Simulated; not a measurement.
# BaO: the cost of one run

Computed with an electronic-structure code (DFT PBE, scalar-relativistic, plane waves, PAW, unless a step's input says otherwise).

## (1) The structure to begin with

Symmetry: P4/nmm, No. 129, tetragonal system. The conventional cell has a = 4.759 Å, b = 4.759 Å, c = 3.951 Å, α = 90.00°, β = 90.00°, γ = 90.00°. Around Ba (site symmetry 4mm) lie 4 O at 2.61 Å. O (site symmetry -4m2) is surrounded by 4 Ba at 2.61 Å.

Coordinates:

```xyz
4
Lattice="4.7592 0.0000 0.0000 0.0000 4.7592 0.0000 0.0000 0.0000 3.9514" Properties=species:S:1:pos:R:3 pbc="T T T"
Ba    0.0000    2.3796    1.0766
Ba    2.3796    0.0000    2.8748
O     2.3796    2.3796    0.0000
O     0.0000    0.0000    0.0000
```

Source of the structure: the Materials Project (structure only).

## (2) A first look at the start

input.yaml

```yaml
crystal:
  lattice:
    - [4.759217, 0.0, 0.0]
    - [0.0, 4.759217, 0.0]
    - [0.0, 0.0, 3.951357]
  atoms:
    - { symbol: Ba, position: [0.0, 0.5, 0.27246] }
    - { symbol: Ba, position: [0.5, 0.0, 0.72754] }
    - { symbol: O, position: [0.5, 0.5, 0.0] }
    - { symbol: O, position: [0.0, 0.0, 0.0] }
basis:
  ecutwfc: 420
kpoints:
  mp_grid: { grid: [4, 4, 4] }
hamiltonian:
  xc: pbe
scf:
  occupations: { method: gaussian, width: 0.1 }
output:
  forces: true
  stress: true
  eigenvalues: true
```

Q: Estimate wall time and peak memory on 1 thread of an Arm CPU, shared host.

About 4.1 s, with a peak of 0.37 GiB.
